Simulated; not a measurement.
**LiO: rattling a relaxed structure**

The structure comes from a generated guess, relaxed at this level; another structure or a mixture of phases may lie lower.

Level of theory: DFT PBE, scalar-relativistic, plane waves, PAW. Plane waves to 420 eV, a k mesh through Γ of 4×8×1 on the computed 8-atom cell and Gaussian smearing (0.02 eV); no spin polarisation.

The cell below (8 atoms, layer group c2/m11 (No. 18)) is relaxed within its symmetry. This is a two-dimensional sheet: the third axis spans vacuum and isn't periodic.

```cif
data_structure
_symmetry_space_group_name_H-M 'P 1'
_symmetry_Int_Tables_number 1
_cell_length_a 6.4842
_cell_length_b 3.4647
_cell_length_c 29.8293
_cell_angle_alpha 90.000
_cell_angle_beta 90.000
_cell_angle_gamma 122.289
_cell_volume 566.51
loop_
_atom_site_label
_atom_site_type_symbol
_atom_site_fract_x
_atom_site_fract_y
_atom_site_fract_z
_atom_site_occupancy
Li1 Li 0.21018 0.71020 0.27316 1
Li2 Li 0.71018 0.71020 0.27316 1
Li3 Li 0.28982 0.28980 0.33027 1
Li4 Li 0.78982 0.28980 0.33027 1
O1 O 0.05661 0.05666 0.27824 1
O2 O 0.55661 0.05666 0.27824 1
O3 O 0.44339 0.94334 0.32520 1
O4 O 0.94339 0.94334 0.32520 1
```

For the test it was strained at random (σ = 1.5 % a component), the atoms were moved at random (σ = 0.05 Å), and all was relaxed again on a coarse 4×4×1 mesh (in the run’s order of axes) with 0.10 eV smearing, with no symmetry imposed.

**Question.** Is the structure stable against such a distortion?

**Answer.** It returns, within 1 meV/atom of the unmoved cell on that mesh and with the same symmetry when read at 0.1 Å. So it is stable against the distortions that fit this cell and that this random move excites. Modes that don't fit the cell aren't tested.

Wall time of the runs with 8 atoms in the input, where recorded: PBE single point, 1.8 s; PBE cell relaxation (2 runs), 7.3 to 12 s each. They ran on 4 threads of Intel Xeon 6975P-C (Granite Rapids). Launch command: `dft run input.yaml --threads 4 --pin off --max-ram 8192MiB --backend cpu --events-out ev --progress --plain --runs-dir out`. This isn't a like-for-like benchmark. The hosts were shared with other jobs. The program was a development build.
